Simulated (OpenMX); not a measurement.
Runs of OpenMX 3.8.5 on CuO. Symmetry: P-6m2, No. 187, hexagonal system. The conventional cell has a = 2.836 Å, b = 2.836 Å, c = 2.768 Å, α = 90.00°, β = 90.00°, γ = 120.00°. Cu (site symmetry -6m2) is surrounded by 6 O at 2.14 Å. O (site symmetry -6m2) has 6 Cu at 2.14 Å as nearest neighbours. Measurements of this composition are mostly on another form, of space group No. 15.

```tsv
cell	gap on the mesh (eV)	largest force (eV/Å)
atom 1 moved by [0.0358, 0.0, 0.0349] A	none	0.19
atom 1 moved by [-0.0358, 0.0, -0.0349] A	none	0.20
as given	none	(a)
atom 2 moved by [-0.0358, 0.0, -0.0349] A	none	0.20
atom 2 moved by [0.0358, 0.0, 0.0349] A	none	0.20
```

Alike in all rows: task single point; level PBE; potentials or basis OpenMX 2013 PBE set, Cu6.0H-s2p2d1, O6.0-s2p2, grid cutoff 700 Ry; no spin polarisation; k mesh 9 × 9 × 7; smearing fermi-dirac 0.05 eV.

Question: Fill in the values left out.

Answer: (a) 0.01.

Caveats: the basis of atomic orbitals isn't converged, which shifts pressures, moduli and gaps; an odd number of electrons without spin polarisation forces a metal; a magnetic or distorted state may lie lower; the run has no spin polarisation; semilocal functionals often make such compounds metallic where correlation or magnetic order opens a gap, which also shifts bond lengths.

A gap of «none» marks a metal or a gap under the smearing width.

Run times: 5 timed runs behind this (PBE single point; inputs of 2 atoms) took 57 to 74 s of wall time each (median 65 s), on one thread of Intel Xeon 6975P-C (Granite Rapids). Launch command: `openmx CuO.dat -nt 1 > CuO.std`. The hosts were shared, so the times are rough.
